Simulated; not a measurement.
## Polymorphs of Mg2Ti3O3

All numbers below come from DFT PBE, scalar-relativistic, plane waves, PAW. All cells share a 420 eV cutoff and Γ-centred k meshes spaced at most about 0.3 Å⁻¹ (about 0.25 or finer for metals, 2π included). No spin polarisation.

The zero of energy is the elements' standard structures at the same level (O₂ as a molecule); no fitted shifts are applied.

Temperature and zero-point effects are left out. Larger cells and other orderings weren't all tried, so the list isn't exhaustive. A magnetic state wasn't ruled out in cells without spin, among them P-6m2, P4/mmm, Cmmm.

Invented guesses were relaxed alike, and ends that match in structure were merged. ΔE counts from the first row. Coordination counts O atoms around Mg and Ti (those within 1.25 times the shortest such distance or 1.15 times the sum of covalent radii; a plus sign parts nearer from farther groups; the shortest distance is added where it is long for a bond; a slash parts the counts of unlike sites). The ends were matched against large subsets of the Crystallography Open Database and the Materials Project, so a missing match doesn't prove that a structure is unreported.

```csv
#,reached from,type and space group,atoms,Å³/atom,coordination,ΔE (meV/atom),gap on mesh (eV),in databases
1,Mn3Fe3Ge2 type (P-6m2),P-6m2 (No. 187),8,12.9,"Mg 6/6 from 3.3 Å, Ti 4",0,0.00,no match
2,random cell,P4/mmm (No. 123),8,12.4,"Mg 2+4/8 from 3.6 Å, Ti 2 from 2.8 Å/5",165,0.00,no match
3,random cell,Cmmm (No. 65),8,17.2,"Mg 2, Ti 2",209,0.00,no match
```

The lowest: Space group P-6m2 (No. 187), hexagonal, a = 6.536 Å, c = 2.778 Å. Mg on its first site has 6 Ti at 2.71 Å, 2 Mg at 2.78 Å and 6 O at 3.27 Å; around Mg on its second site lie 6 O at 2.33 Å, 2 Mg at 2.78 Å and 6 Ti at 3.30 Å; Ti has 4 O at 2.22 Å, 2 Ti at 2.51 Å, 2 Mg at 2.71 Å, 2 Ti at 2.78 Å and 2 Mg at 3.30 Å; around O lie 4 Ti at 2.22 Å, 2 Mg at 2.33 Å, 2 O at 2.78 Å, 4 O at 3.23–3.31 Å and 2 Mg at 3.27 Å. Its energy over the elements is −1.30 eV/atom. A negative formation energy is needed for stability but isn't enough: competing phases decide. An observed structure of this formula, if there is one, may be missing.

```yaml
crystal:
  lattice:
    - [6.53640, 0.00000, 0.00000]
    - [-3.26820, 5.66069, 0.00000]
    - [0.00000, 0.00000, 2.77843]
  atoms:
    - { symbol: Mg, position: [0.00000, 0.00000, 0.50000] }
    - { symbol: Mg, position: [0.66667, 0.33333, 0.00000] }
    - { symbol: Ti, position: [0.58960, 0.79480, 0.00000] }
    - { symbol: Ti, position: [0.20520, 0.79480, 0.00000] }
    - { symbol: Ti, position: [0.20520, 0.41040, 0.00000] }
    - { symbol: O, position: [0.99610, 0.49805, 0.50000] }
    - { symbol: O, position: [0.50195, 0.49805, 0.50000] }
    - { symbol: O, position: [0.50195, 0.00390, 0.50000] }
```

The second: Space group P4/mmm (No. 123), tetragonal, a = 3.240 Å, c = 9.456 Å. Mg on its first site is surrounded by 2 O at 1.97 Å, 4 O at 2.29 Å and 8 Ti at 3.18 Å; Mg on its second site is surrounded by 4 Ti at 2.29 Å and 2 Ti at 2.52 Å; around Ti on a site of symmetry 4mm lie 5 O at 2.21–2.30 Å, 1 Mg at 2.52 Å and 4 Mg at 3.18 Å; O on a site of symmetry 4mm has 1 Mg at 1.97 Å and 4 Ti at 2.30 Å; 2 more sites not described. Counting O atoms around Mg and Ti, the first has Mg 6/6 from 3.3 Å, Ti 4 and the second has Mg 2+4/8 from 3.6 Å, Ti 2 from 2.8 Å/5. Cells relaxed within their symmetry can be saddle points.

```
CELL_PARAMETERS angstrom
3.24048 0.00000 0.00000
0.00000 3.24048 0.00000
0.00000 0.00000 9.45583
ATOMIC_POSITIONS crystal
Mg 0.50000 0.50000 0.50000
Mg 0.00000 0.00000 0.00000
Ti 0.00000 0.00000 0.26645
Ti 0.00000 0.00000 0.73355
Ti 0.50000 0.50000 0.00000
O 0.50000 0.50000 0.29119
O 0.50000 0.50000 0.70881
O 0.00000 0.00000 0.50000
```

Some candidate types were left out of the draw beforehand, so a known form may be missing.
